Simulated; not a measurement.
A series in volume scale on Li

Plane-wave DFT, scalar-relativistic PAW made under PBE with cores redone for the functional, no dispersion; the given relaxed cell is scaled uniformly, energy at zero smearing counts from the unscaled cell, pressure at the given Fermi-Dirac smearing is positive in compression. The results are calculated, by an electronic-structure code.

The cell before it is scaled or strained (space group Fm-3m, No. 225):
```
CELL_PARAMETERS angstrom
0.00000 2.19120 2.19120
2.19120 0.00000 2.19120
2.19120 2.19120 0.00000
ATOMIC_POSITIONS crystal
Li 0.00000 0.00000 0.00000
```

Settings of every row: spin polarised no; functional RPBE; wave cutoff 420 eV; smearing width 0.1 eV; k mesh 14x14x14.

Atom starting moment: 0 on all atoms.

Limits: the cell comes from a prototype or a list of computed structures and needn't be the stable phase.

```csv
row,volume scale,V (Å³/atom),energy change per atom (meV),pressure (GPa)
1,0.88,18.516,14.52,2.08
2,0.92,19.358,5.95,1.26
3,0.96,20.2,1.32,0.57
4,1.04,21.883,1.45,-0.49
5,1.08,22.725,?,?
6,1.12,23.566,11,-1.24
```

Question: what energy change per atom and pressure should row 5 give?

Worked fit of energy change per atom. Take u = (V_r/V)^(2/3) − 1 with V_r = 20.2 Å³ an atom, which is twice the finite (Eulerian) strain; such expansions in the strain, on which the Birch-Murnaghan equation of state is built, carry the rest volume and the bulk modulus. The shown rows have u = 0.05975, 0.02879, 0, -0.05195, -0.09765. Least squares give energy change per atom = 1.274 + 100.57 × u + 2044.7 × u² meV; a straight line predicts inner rows, each left out in turn, worse (root mean square 5.9 against 0.15 meV). The rows lie off it by -0.06, 0.09, 0.05, -0.12, 0.05 (root mean square 0.079 meV). The withheld row has u = -0.07552, so the fit gives 1.274 + 100.57 × (-0.07552) + 2044.7 × (-0.07552)² = 5.34 meV.

The calculation gave 5.24 meV. The fit lies 0.10 meV (1.9 % of the value, 0.76 % of the column's range) above it; its largest miss of a shown row is 0.12 meV.

Worked fit of pressure. Take u = (V_r/V)^(2/3) − 1 with V_r = 20.2 Å³ an atom, which is twice the finite (Eulerian) strain; such expansions in the strain, on which the Birch-Murnaghan equation of state is built, carry the rest volume and the bulk modulus. The shown rows have u = 0.05975, 0.02879, 0, -0.05195, -0.09765. Least squares give pressure = 0.572 + 22.69 × u + 42.5 × u² GPa; a straight line predicts inner rows, each left out in turn, worse (root mean square 0.12 against 0.0032 GPa). All shown rows lie on it to the printed digit. The pressure vanishes at u = -0.0265, or V = 21.03 Å³ an atom, and there the bulk modulus at fixed shape and fractions is B = −V dP/dV = (2/3)(1 + u) dP/du = 13.3 GPa. The withheld row has u = -0.07552, so the fit gives 0.572 + 22.69 × (-0.07552) + 42.5 × (-0.07552)² = -0.90 GPa.

The calculation gave -0.9 GPa. The fit meets it to the printed digit.

Time and hardware: 7 timed runs behind this (RPBE equation of state) took 0.47 to 0.66 s of wall time each (median 0.58 s), on 2 threads of Arm Neoverse V2. Launch command: `dft run input.yaml --threads 2 --pin off --max-ram 5120MiB --backend cpu --events-out ev --progress --plain --runs-dir out`. The hosts were shared, so the times are rough. The program was a development build.
